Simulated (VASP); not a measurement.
# AlFe in VASP: relaxation of the atoms with PBE

Aim: the relaxation of the atoms of AlFe with PBE.

Everything below comes from runs of VASP 6.6.1. Logs are shortened: lines on timing, memory, paths and dates and some standing lists are left out, and cuts for length are marked.

### Step 1. Starting point

The cell holds a slab with vacuum, 8 atoms: a = 2.840 Å, b = 4.016 Å, c = 20.024 Å, α = 90.00°, β = 90.00°, γ = 90.00°.

The cell was built by a generator and needn't be a form met in nature.

### Step 2. Relaxation of the atoms, PBE

Contents of INCAR:

```
ALGO     = Normal         # electronic algorithm
DIPOL    = 0.5 0.5 0.500
EDIFF    = 1E-7           # SCF threshold, eV
EDIFFG   = -0.01          # ionic threshold
ENCUT    = 520            # plane-wave cutoff, eV
GGA      = PE             # functional
IBRION   = 2              # ionic algorithm
IDIPOL   = 3            
ISIF     = 2              # what is computed and relaxed
ISMEAR   = 1              # smearing method
KPAR     = 2            
LASPH    = True           # aspherical terms in the spheres
LCHARG   = False          # write CHGCAR
LDIPOL   = True         
LREAL    = False          # projectors in reciprocal space
LWAVE    = False          # write WAVECAR
NELM     = 120            # most SCF steps
NSW      = 90             # ionic steps
PREC     = Accurate       # precision mode
SIGMA    = 0.1            # smearing width, eV
```

Contents of KPOINTS:

```
k-points
0
Gamma
  14 10 1
```

Contents of POSCAR:

```
AlFe
1.0
    2.8400000000      0.0000000000      0.0000000000
    0.0000000000      4.0163665000      0.0000000000
    0.0000000000      0.0000000000     20.0245000000
Fe Al
4 4
Direct
    0.0000000000      0.0000000000      0.3495717700
    0.0000000000      0.5000000000      0.4498589200
    0.0000000000      0.0000000000      0.5501460700
    0.0000000000      0.5000000000      0.6504282300
    0.5000000000      0.5000000000      0.3495717700
    0.5000000000      0.0000000000      0.4498589200
    0.5000000000      0.5000000000      0.5501460700
    0.5000000000      0.0000000000      0.6504282300
```

Potentials or basis: VASP PAW PBE potentials, release 64 (Fe, Al).

Started as:

```bash
$ cat potpaw_PBE.64/Fe/POTCAR potpaw_PBE.64/Al/POTCAR > POTCAR
$ mpirun -np 2 vasp_std > vasp.out
```

OUTCAR:

```text
EDIFF = 1E-7
   EDIFFG = -0.01
   ENCUT = 520
   GGA = PE
   IBRION = 2
   ISIF = 2
   ISMEAR = 1
   LASPH = True
   LREAL = False
   NELM = 120
   NSW = 90
   PREC = Accurate

 ion  position               nearest neighbor table
   1  0.000  0.000  0.350-   5 2.46   5 2.46   5 2.46   5 2.46   6 2.46   6 2.46   2 2.84   2 2.84

   2  0.000  0.500  0.450-   6 2.46   6 2.46   6 2.46   6 2.46   5 2.46   7 2.46   7 2.46   5 2.46
                             1 2.84   1 2.84   3 2.84   3 2.84
   3  0.000  0.000  0.550-   8 2.46   8 2.46   7 2.46   7 2.46   7 2.46   7 2.46   6 2.46   6 2.46
                             4 2.84   4 2.84   2 2.84   2 2.84
   4  0.000  0.500  0.650-   7 2.46   7 2.46   8 2.46   8 2.46   8 2.46   8 2.46   3 2.84   3 2.84

   5  0.500  0.500  0.350-   1 2.46   1 2.46   1 2.46   1 2.46   2 2.46   2 2.46   6 2.84   6 2.84

   6  0.500  0.000  0.450-   2 2.46   2 2.46   2 2.46   2 2.46   1 2.46   3 2.46   3 2.46   1 2.46
                             7 2.84   5 2.84   5 2.84   7 2.84
   7  0.500  0.500  0.550-   4 2.46   4 2.46   3 2.46   3 2.46   3 2.46   3 2.46   2 2.46   2 2.46
                             8 2.84   8 2.84   6 2.84   6 2.84
   8  0.500  0.000  0.650-   3 2.46   3 2.46   4 2.46   4 2.46   4 2.46   4 2.46   7 2.84   7 2.84

  LATTYP: Found a simple orthorhombic cell.
 ALAT       =     2.8400000000
 B/A-ratio  =     1.4142135563
 C/A-ratio  =     7.0508802817

  Lattice vectors:

 A1 = (   2.8400000000,   0.0000000000,   0.0000000000)
 A2 = (   0.0000000000,   4.0163665000,   0.0000000000)
 A3 = (   0.0000000000,   0.0000000000,  20.0245000000)

Analysis of symmetry for initial positions (statically):
=====================================================================
 Subroutine PRICEL returns:
 Original cell was already a primitive cell.

 Routine SETGRP: Setting up the symmetry group for a
 simple orthorhombic supercell.

 Subroutine GETGRP returns: Found  8 space group operations
 (whereof  4 operations were pure point group operations)
 out of a pool of  8 trial point group operations.

The static configuration has the point symmetry C_2v.
 The point group associated with its full space group is D_2h.

Analysis of symmetry for dynamics (positions and initial velocities):
=====================================================================
 Subroutine PRICEL returns:
 Original cell was already a primitive cell.

 Routine SETGRP: Setting up the symmetry group for a
 simple orthorhombic supercell.

 Subroutine GETGRP returns: Found  8 space group operations
 (whereof  4 operations were pure point group operations)
 out of a pool of  8 trial point group operations.

The dynamic configuration has the point symmetry C_2v.
 The point group associated with its full space group is D_2h.

 Subroutine INISYM returns: Found  8 space group operations
 (whereof  4 operations are pure point group operations),
 and found     1 'primitive' translations

----------------------------------------------------------------------------------------

                                     Primitive cell

  volume of cell :     228.4091

  direct lattice vectors                    reciprocal lattice vectors
     2.840000000  0.000000000  0.000000000     0.352112676  0.000000000  0.000000000
     0.000000000  4.016366500  0.000000000     0.000000000  0.248981262  0.000000000
     0.000000000  0.000000000 20.024500000     0.000000000  0.000000000  0.049938825

  length of vectors
     2.840000000  4.016366500 20.024500000     0.352112676  0.248981262  0.049938825

  position of ions in fractional coordinates (direct lattice)
     0.000000000  0.000000000  0.349571770
     0.000000000  0.500000000  0.449858920
     0.000000000  0.000000000  0.550146070
     0.000000000  0.500000000  0.650428230
     0.500000000  0.500000000  0.349571770
     0.500000000  0.000000000  0.449858920
     0.500000000  0.500000000  0.550146070
     0.500000000  0.000000000  0.650428230

  ion indices of the primitive-cell ions
   primitive index   ion index
                 1           1
                 2           2
                 3           3
                 4           4
                 5           5
                 6           6
                 7           7
                 8           8

----------------------------------------------------------------------------------------

 KPOINTS: k-points

Automatic generation of k-mesh.
 Grid dimensions read from file:
 generate k-points for:   14   10    1

 Generating k-lattice:

  Cartesian coordinates                     Fractional coordinates (reciprocal lattice)
     0.025150905  0.000000000  0.000000000     0.071428571  0.000000000  0.000000000
     0.000000000  0.024898126  0.000000000     0.000000000  0.100000000  0.000000000
     0.000000000  0.000000000  0.049938825     0.000000000  0.000000000  1.000000000

  Length of vectors
     0.025150905  0.024898126  0.049938825

  Shift w.r.t. Gamma in fractional coordinates (k-lattice)
     0.000000000  0.000000000  0.000000000

 Subroutine IBZKPT returns following result:
 ===========================================

 Found     48 irreducible k-points:

 Following reciprocal coordinates:
            Coordinates               Weight
  0.000000  0.000000  0.000000      1.000000
  0.071429  0.000000  0.000000      2.000000
  0.142857  0.000000  0.000000      2.000000
  0.214286  0.000000  0.000000      2.000000
  0.285714  0.000000  0.000000      2.000000
  0.357143  0.000000  0.000000      2.000000
[... 16 lines left out ...]
  0.428571  0.200000  0.000000      4.000000
  0.500000  0.200000  0.000000      2.000000
 [... further k-points ...]
   k-points           NKPTS =     48   k-points in BZ     NKDIM =     48   number of bands    NBANDS=     27
   number of dos      NEDOS =    301   number of ions     NIONS =      8
   total plane-waves  NPLWV = 108000
   dimension x,y,z NGX =    24 NGY =   30 NGZ =  150
   dimension x,y,z NGXF=    48 NGYF=   60 NGZF=  300
   ions per type =               4   4
   NGX,Y,Z   is equivalent  to a cutoff of  14.05, 12.42, 12.45 a.u.
   NGXF,Y,Z  is equivalent  to a cutoff of  28.10, 24.84, 24.91 a.u.
 SYSTEM =  unknown system
   PREC   = accura    normal or accurate (medium, high low for compatibility)
   ISTART =      0    job   : 0-new  1-cont  2-samecut
   ICHARG =      2    charge: 1-file 2-atom 10-const
   ISPIN  =      1    spin polarized calculation?
   LNONCOLLINEAR =      F non collinear calculations
   LSORBIT =      F    spin-orbit coupling
   LASPH  =      T    aspherical Exc in radial PAW
   ENCUT  =  520.0 eV  38.22 Ry    6.18 a.u.   5.28  7.47 37.23*2*pi/ulx,y,z
   NELM   =    120;   NELMIN=  2; NELMDL= -5     # of ELM steps
   EDIFF  = 0.1E-06   stopping-criterion for ELM
   LREAL  =      F    real-space projection
   EDIFFG = -.1E-01   stopping-criterion for IOM
   NSW    =     90    number of steps for IOM
   IBRION =      2    ionic relax: 0-MD 1-quasi-New 2-CG
   NFREE  =      1    steps in history (QN), initial steepest desc. (CG)
   ISIF   =      2    stress and relaxation
   ISYM   =      2    0-nonsym 1-usesym 2-fastsym
   POTIM  = 0.5000    time-step for ionic-motion
   TEBEG  =    0.0;   TEEND  =   0.0 temperature during run
   PSTRESS=    0.0 pullay stress
   NELECT =      44.0000    total number of electrons
   NUPDOWN=      -1.0000    fix difference up-down
   EMIN   =  10.00;   EMAX   =-10.00  energy-range for DOS
   EFERMI =   0.00;   METHOD = LEGACY
   ISMEAR =     1;   SIGMA  =   0.10  broadening in eV -4-tet -1-fermi 0-gaus
   EFERMI_NEDOS =   21; number of points for ismear=-14 and -15
   IALGO  =     38    algorithm
   IMIX   =      4    mixing-type and parameters
     AMIX     =   0.40;   BMIX     =  1.00
     AMIX_MAG =   1.60;   BMIX_MAG =  1.00
  volume/ion in A,a.u.               =      28.55       192.67
  Fermi-wavevector in a.u.,A,eV,Ry     =   0.945485  1.786707 12.162816  0.893942
  Thomas-Fermi vector in A             =   2.073391
   LORBIT       =      0    0 simple, 1 ext, 2 COOP (PROOUT), +10 PAW based schemes
   GGA     = PE    functional components
   LHFCALC =     F    Hartree Fock is set to
   AEXX    =    0.0000 exact exchange contribution
   IVDW    =     0    specifies the selected vdW correction
   LEPSILON=     F    determine dielectric tensor
   LRPA    =     F    only Hartree local field effects (RPA)
 conjugate gradient relaxation of ions
 non-spin polarized calculation
 Methfessel and Paxton  Order N= 1 SIGMA  =   0.10
  energy-cutoff  :      520.00
  volume of cell :      228.41
 maximum number of plane-waves:      6173
 NGX is ok and might be reduce to    24
   NGX = 11   NGY = 15   NGZ = 75

--------------------------------------- Ionic step        1  -------------------------------------------

 number of electron      44.0000022 magnetization

 Free energy of the ion-electron system (eV)
  ---------------------------------------------------
  ext. energy  EPLUGINS =         0.00000000
  ---------------------------------------------------
  free energy    TOTEN  =       -47.06515892 eV

  energy without entropy =      -47.06023164  energy(sigma->0) =      -47.06351649

------------------------ aborting loop because EDIFF is reached ----------------------------------------

  FORCE on cell =-STRESS in cart. coord.  units (eV):
  Direction    XX          YY          ZZ          XY          YZ          ZX
  --------------------------------------------------------------------------------------
  -------------------------------------------------------------------------------------
  Total       -0.8321436     -0.4499063      1.9126264      0.0000000      0.0000000      0.0000000
  in kB       -5.8370778     -3.1558718     13.4161334      0.0000000      0.0000000      0.0000000
  external PRESSURE =       1.4743946 kB  Pullay stress =       0.0000000 kB
[... 107 lines left out ...]
  FREE ENERGIE OF THE ION-ELECTRON SYSTEM (eV)
  ---------------------------------------------------
  free  energy   TOTEN  =       -47.0846755030 eV

  energy  without entropy=      -47.0796161672  energy(sigma->0) =      -47.08298906

[... ionic steps 4 to 11 ...]

--------------------------------------- Ionic step       12  -------------------------------------------

 number of electron      44.0000009 magnetization

------------------------ aborting loop because EDIFF is reached ----------------------------------------
[... 79 lines left out ...]
--------------------------------------- Ionic step       14  -------------------------------------------

 number of electron      44.0000008 magnetization

 dipolmoment           0.000000      0.000000     -0.000682 electrons x Angstroem

 Free energy of the ion-electron system (eV)
  ---------------------------------------------------
  ext. energy  EPLUGINS =         0.00000000
  ---------------------------------------------------
  free energy    TOTEN  =       -47.10501375 eV

  energy without entropy =      -47.09997971  energy(sigma->0) =      -47.10333573

 E-fermi :   0.6535     XC(G=0):  -6.0233

 val. band max:        0.6513333687   @ k =   0.1429   0.5000   0.0000
 cond. band min:       0.6567488338   @ k =   0.1429   0.4000   0.0000
 fundamental gap:      0.0054154651
 Fermi energy:         0.6535182996

 k-point     1 :       0.0000    0.0000    0.0000
  band No.  band energies     occupation
      1      -9.3045      2.00000
      2      -7.9292      2.00000
      3      -6.1790      2.00000
      4      -4.5107      2.00000
      5      -2.1126      2.00000
      6      -1.8846      2.00000
[... 709 lines left out ...]
     26       2.0008     -0.00000
     27       2.1609     -0.00000

 [... further k-points ...]

------------------------ aborting loop because EDIFF is reached ----------------------------------------

 vacuum level on the upper side and lower side of the slab       (xc-potential included)        -0.128        -0.119

  FORCE on cell =-STRESS in cart. coord.  units (eV):
  Direction    XX          YY          ZZ          XY          YZ          ZX
  --------------------------------------------------------------------------------------
  -------------------------------------------------------------------------------------
  Total       -2.4244226     -0.7020492     -0.0120043      0.0000000      0.0000000      0.0000000
  in kB      -17.0061319     -4.9245302     -0.0842041      0.0000000      0.0000000      0.0000000
  external PRESSURE =      -7.3382888 kB  Pullay stress =       0.0000000 kB
[... 23 lines left out ...]
  FREE ENERGIE OF THE ION-ELECTRON SYSTEM (eV)
  ---------------------------------------------------
  free  energy   TOTEN  =       -47.1050137452 eV

  energy  without entropy=      -47.0999797079  energy(sigma->0) =      -47.10333573

 reached required accuracy - stopping structural energy minimisation

 vacuum level on the upper side and lower side of the slab         5.227         5.238
```

Run time: 22 min. Hardware: 2 MPI ranks of AMD EPYC 9R45 (Zen 5), shared host; peak memory 0.46 GiB.

Results:

```
Free energy               : -47.1050 eV
Energy gained by relaxing : 5.0 meV/atom
Ionic steps               : 14
Band gap on the k mesh    : none (metal or under the smearing width)
```

Forces in eV/Å, atoms in the order of the input:
```
Fe   0.000  0.000  0.000
Fe   0.000  0.000  0.002
Fe   0.000  0.000 -0.002
Fe   0.000  0.000  0.000
Al   0.000  0.000  0.000
Al   0.000  0.000 -0.001
Al   0.000  0.000  0.001
Al   0.000  0.000  0.000
```

The path:
| step | energy change (eV) | largest force (eV/Å) | pressure (GPa) |
| --- | --- | --- | --- |
| 1 | 0.0000 | 0.3972 | 0.15 |
| 2 | -0.0139 | 0.2622 | -0.02 |
| 3 | -0.0195 | 0.2330 | -0.19 |
| 4 | -0.0276 | 0.1575 | -0.34 |
| 5 | -0.0305 | 0.1491 | -0.50 |
| 6 | -0.0344 | 0.1013 | -0.65 |
| 7 | -0.0367 | 0.0925 | -0.93 |
| 8 | -0.0368 | 0.0768 | -0.88 |
| 9 | -0.0380 | 0.0576 | -0.85 |
| 10 | -0.0392 | 0.0455 | -0.79 |
| 11 | -0.0393 | 0.0609 | -0.77 |
| 12 | -0.0398 | 0.0266 | -0.74 |
| 13 | -0.0398 | 0.0112 | -0.74 |
| 14 | -0.0399 | 0.0024 | -0.73 |

Final structure:
```
Fe Al
1.0
     2.84000    0.00000    0.00000
     0.00000    4.01637    0.00000
     0.00000    0.00000   20.02450
Fe Al
4 4
Direct
  0.00000 0.00000 0.35089
  0.00000 0.50000 0.44761
  0.00000 0.00000 0.55239
  0.00000 0.50000 0.64911
  0.50000 0.50000 0.34342
  0.50000 0.00000 0.45143
  0.50000 0.50000 0.54858
  0.50000 0.00000 0.65658
```

Levels at points of the mesh, in eV from the Fermi level:
| k point | band 19 | band 20 | band 21 | band 22 | band 23 | band 24 | band 25 | band 26 |
| --- | --- | --- | --- | --- | --- | --- | --- | --- |
| (0.00, 0.00, 0.00) | -0.33 | -0.11 | -0.05 | -0.04 | -0.04 | 0.01 | 0.10 | 0.13 |
| (0.50, 0.00, 0.00) | -0.20 | 0.19 | 0.53 | 0.58 | 0.64 | 1.33 | 1.45 | 1.62 |
| (0.00, 0.50, 0.00) | -0.45 | -0.44 | 0.02 | 0.02 | 0.18 | 0.19 | 0.23 | 0.23 |
| (0.50, 0.50, 0.00) | -0.40 | -0.39 | -0.36 | -0.35 | 0.17 | 0.17 | 0.75 | 0.76 |

Spin polarisation is off, so any magnetic state and its effect on volume and gap are missing.
